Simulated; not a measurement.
Structure: MoSe2 (2H monolayer), at its r2SCAN minimum. In-plane lattice: a = 3.319 Å, b = 3.319 Å, γ = 120.0°; thickness between the outer nuclei 3.31 Å. Mo is surrounded by 6 Se at 2.53 Å; Se is surrounded by 3 Mo at 2.53 Å.

```cif
data_structure
_symmetry_space_group_name_H-M 'P 1'
_symmetry_Int_Tables_number 1
_cell_length_a 3.3189
_cell_length_b 3.3189
_cell_length_c 30.9777
_cell_angle_alpha 90.000
_cell_angle_beta 90.000
_cell_angle_gamma 120.000
_cell_volume 295.51
loop_
_atom_site_label
_atom_site_type_symbol
_atom_site_fract_x
_atom_site_fract_y
_atom_site_fract_z
_atom_site_occupancy
Mo1 Mo 0.33333 0.66667 0.29053 1
Se1 Se 0.66667 0.33333 0.34390 1
Se2 Se 0.66667 0.33333 0.23716 1
```
Periodic in the plane only; c spans the vacuum.

4 runs of a PAW code on this cell differ in the functional (and in the settings that go with it). Levels are in eV from each run's valence top; v1 is the last filled band, c1 the first empty one.

Run A, mean stress +0.8 N/m (compression positive):
```tsv
point	v2	v1	c1	c2
Γ	-2.20	-1.28	7.38	7.39
M	-1.92	-1.86	7.01	7.30
K	-4.02	0.00	5.20	8.18
```

Run B, mean stress -3.9 N/m (compression positive):
```tsv
point	v2	v1	c1	c2
Γ	-1.18	-0.19	2.86	2.86
M	-0.68	-0.66	1.87	2.30
K	-2.03	0.00	1.43	2.64
```

Run C, mean stress 0.0 N/m (compression positive):
```tsv
point	v2	v1	c1	c2
Γ	-1.29	-0.18	2.99	2.99
M	-0.82	-0.70	1.99	2.43
K	-2.22	0.00	1.52	2.85
```

Run D, mean stress -2.3 N/m (compression positive):
```tsv
point	v2	v1	c1	c2
Γ	-1.38	-0.29	4.21	4.21
M	-0.90	-0.87	3.12	3.63
K	-2.47	0.00	2.52	4.03
```

Question: Match the runs to LDA, r2SCAN, PBE0, Hartree-Fock.

Answer: A is Hartree-Fock, B is LDA, C is r2SCAN, D is PBE0. In order of the gap: LDA 1.43, r2SCAN 1.52, PBE0 2.52, Hartree-Fock 5.20 eV. The stress vanishes for r2SCAN, which relaxed the cell.

No spin polarisation and no zero-point or thermal motion.

Spin-orbit coupling is left out.

The program warns that its thresholds are loose for a hybrid's stress.

The meshes of the hybrids are coarse, so their gaps aren't converged to the digits shown.

Cost: 7 timed runs behind this (inputs of 3 atoms) needed 7.6 to 50 s of wall time each (median 18 s), on 2 threads of AMD EPYC 7R13 (Zen 3), plus one NVIDIA H100 GPU for 4 of the runs. Among them: LDA single point, 7.6 s on 2 threads; PBE band structure, 11 s on 2 threads; r2SCAN relaxation, 14 s on one NVIDIA H100 GPU, with 2 threads; r2SCAN single point, 18 s on 2 threads; PBE relaxation, 20 s on one NVIDIA H100 GPU, with 2 threads; PBE0 single point, 44 s on one NVIDIA H100 GPU, with 2 threads. The times give a sense of scale, and aren't a controlled comparison. The hosts were shared, and the program was a development build.
